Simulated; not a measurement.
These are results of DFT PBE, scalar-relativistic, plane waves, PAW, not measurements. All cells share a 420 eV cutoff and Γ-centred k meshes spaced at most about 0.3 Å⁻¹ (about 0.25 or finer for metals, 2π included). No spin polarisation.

These are static total energies at zero pressure.

Two forms of GaAg2SbS were relaxed alike.

A.

```cif
data_structure
_symmetry_space_group_name_H-M 'P4mm'
_symmetry_Int_Tables_number 99
_cell_length_a 4.0987
_cell_length_b 4.0987
_cell_length_c 6.9380
_cell_angle_alpha 90.000
_cell_angle_beta 90.000
_cell_angle_gamma 90.000
_cell_volume 116.55
loop_
_atom_site_label
_atom_site_type_symbol
_atom_site_symmetry_multiplicity
_atom_site_Wyckoff_symbol
_atom_site_fract_x
_atom_site_fract_y
_atom_site_fract_z
_atom_site_occupancy
Ga1 Ga 1 b 0.50000 0.50000 0.63756 1
Ag1 Ag 2 c 0.00000 0.50000 0.07738 1
Sb1 Sb 1 a 0.00000 0.00000 0.76238 1
S1 S 1 b 0.50000 0.50000 0.30078 1
```

B.

```cif
data_structure
_symmetry_space_group_name_H-M 'Cm'
_symmetry_Int_Tables_number 8
_cell_length_a 8.3084
_cell_length_b 3.6537
_cell_length_c 7.3257
_cell_angle_alpha 90.000
_cell_angle_beta 91.432
_cell_angle_gamma 90.000
_cell_volume 222.31
loop_
_atom_site_label
_atom_site_type_symbol
_atom_site_symmetry_multiplicity
_atom_site_Wyckoff_symbol
_atom_site_fract_x
_atom_site_fract_y
_atom_site_fract_z
_atom_site_occupancy
Ga1 Ga 2 a 0.02740 0.00000 0.97111 1
Ag1 Ag 2 a 0.10541 0.50000 0.56099 1
Ag2 Ag 2 a 0.30174 0.00000 0.35943 1
Sb1 Sb 2 a 0.30529 0.00000 0.76415 1
S1 S 2 a 0.06844 0.50000 0.19502 1
```

Question: Which would you expect to be lower, and how large is the difference?

Answer: B is lower, by 29 meV/atom. A has space group P4mm (No. 99), 23.3 Å³/atom and no gap on its mesh; B has space group Cm (No. 8), 22.2 Å³/atom and no gap. The denser one is the lower, and pressure would at first widen the difference. In A, Ga is surrounded by 1 S at 2.34 Å and 4 Sb at 3.02 Å; around Ag lie 2 S at 2.57 Å, 4 Ag at 2.90 Å and 2 Sb at 3.00 Å; around Sb lie 4 Ag at 3.00 Å and 4 Ga at 3.02 Å; around S lie 1 Ga at 2.34 Å and 4 Ag at 2.57 Å. In B, around Ga lie 2 S at 2.47 Å, 1 Sb at 2.79 Å and 2 Sb at 2.98 Å; Ag on its first site has 1 S at 2.69 Å, 3 Sb at 2.86–2.94 Å and 3 Ag at 2.88–2.89 Å; Sb has 1 Ga at 2.79 Å, 4 Ag at 2.86–2.96 Å and 2 Ga at 2.98 Å; S has 2 Ga at 2.47 Å, 2 Ag at 2.55–2.69 Å and 2 Ag at 2.90 Å; 1 more site not described. Both come from invented guesses.

The k mesh leaves some 4 meV/atom of noise in the energy of each metallic cell. These runs have no spin–orbit coupling, which can matter for Sb. Cells relaxed within their symmetry can be saddle points.
